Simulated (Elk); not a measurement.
## A metal with nuclear charge 77.35 (Ir–Pt)

The nuclei carry fractional charges, and the cell as many electrons: an alchemical model of alloying.

Elk 11.2.3 (with local patches), all-electron APW+lo, PBE, scalar-relativistic bands, R·Kmax = 7.5, lmax = 8, energies extrapolated to zero smearing, Fermi–Dirac smearing of 0.082 eV, spheres of 2.41 bohr, meshes bcc 17×17×17, fcc 17×17×17, hcp 16×16×9; all structures at 14.91 Å³/atom, hcp at c/a = 1.62. For eight real non-magnetic metals such differences agreed with a second LAPW code within 2 meV/atom on the same meshes, but the meshes themselves leave up to 10 meV/atom. N(EF) comes from the interpolated density of states. The volume was set, not relaxed.

Question: Which structure is lowest at this volume?

Answer: fcc, 100 meV/atom below hcp:

| structure | E − E(bcc, no spin) (meV/atom) | N(EF), interpolated DOS (states/eV/atom) |
| --- | --- | --- |
| bcc | 0.0 | 1.96 |
| fcc | -444.9 | 1.35 |
| hcp | -344.9 | 1.68 |

Run times: 3 timed runs behind this took 20 to 49 s of wall time each, on one thread of Intel Xeon 6975P-C (Granite Rapids). Launch command: `OMP_NUM_THREADS=1 elk`. The hosts were shared with other jobs.
